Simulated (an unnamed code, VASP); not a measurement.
# One calculation of SnTe, two programs

INCAR

```
PREC = Accurate ; ENCUT = 600
EDIFF = 1E-7 ; ISMEAR = 0
SIGMA = 0.1 ; LREAL = F
LASPH = T ; NELM = 100
ALGO = Normal ; ISIF = 3
LWAVE = F ; LCHARG = F
GGA = PE ; IBRION = 2
NSW = 90 ; EDIFFG = -0.04
```

Contents of KPOINTS:

```
Automatic mesh
0
Gamma
  4 4 4
```

The input POSCAR:

```
SnTe
1.0
    3.8630715635     -3.8836107231      0.0000000000
    3.8630715635      3.8836107231      0.0000000000
    0.0000000000      0.0000000000      4.5751061320
Sn Te
2 2
Direct
    0.5000000000      0.5000000000      0.2146050327
    0.5000000000      0.5000000000      0.7146050327
    0.0000000000      0.5000000000      0.2500000000
    0.5000000000      0.0000000000      0.7500000000
```

Input for the unnamed code:

```yaml
crystal:
  lattice:
    - [3.8630715635, -3.8836107231, 0.0]
    - [3.8630715635, 3.8836107231, 0.0]
    - [0.0, 0.0, 4.575106132]
  atoms:
    - { symbol: Sn, position: [0.5, 0.5, 0.2146050327] }
    - { symbol: Sn, position: [0.5, 0.5, 0.7146050327] }
    - { symbol: Te, position: [0.0, 0.5, 0.25] }
    - { symbol: Te, position: [0.5, 0.0, 0.75] }
basis:
  ecutwfc: 420
kpoints:
  mp_grid: { grid: [4, 4, 4] }
hamiltonian:
  xc: pbe
scf:
  occupations: { method: gaussian, width: 0.1 }
  lower_state_search: "off"
output:
  forces: true
  stress: true
  eigenvalues: true
relax:
  adjacent_minimum: "off"
  f_tol: 0.04
  max_steps: 70
  cell: { stress_tol: 0.4 }
```

Alike in both runs: task relaxation of cell and atoms; functional PBE; k mesh 4 × 4 × 4; occupations gaussian, width 0.1 eV; no spin polarisation.

```csv
,VASP,unnamed code
version,VASP 6.6.1,unnamed code
potentials or method,"VASP PAW PBE potentials, release 64 (Sn_d, Te)","scalar-relativistic, plane waves, PAW"
plane-wave cutoff (eV),600,420
valence electrons in the cell,40,60
```

The unnamed code gave:

- gap on the k mesh at the Fermi level, each at its own relaxed structure (eV): none
- relaxed volume (Å³/atom): 42.41
- relaxed cell length with the largest relative difference (Å): 7.963
- energy change over the relaxation (meV/atom): -1462

Task: Which values does VASP return?

Result: gap on the k mesh at the Fermi level, each at its own relaxed structure (eV): none; relaxed volume (Å³/atom): 42.69; relaxed cell length with the largest relative difference (Å): 7.839; energy change over the relaxation (meV/atom): -1446.

A gap of «none» marks a metal or a gap that the smearing closes. The two sets of potentials don't hold the same shells in valence.

Caveats: the volume moved by over 15 %. Spin-orbit coupling is left out, which matters for the levels of Te.

Time and hardware:

|  | unnamed code | VASP |
| --- | --- | --- |
| wall time | 227 s | not given |
| run on | 1 thread | 1 core |
| processor | Arm Neoverse V1 | Intel Xeon Platinum 8259CL (Skylake/Cascade Lake) |
| launch command | `dft run input.yaml --threads 1 --pin off --max-ram 2560MiB --backend cpu --events-out ev --progress --plain --runs-dir out` | `mpirun -np 1 vasp_std > vasp.out` |

Each time is that of a single run on a shared host, so it is rough. The unnamed code's time covers its whole relaxation, of 20 steps. The unnamed code was a development build.
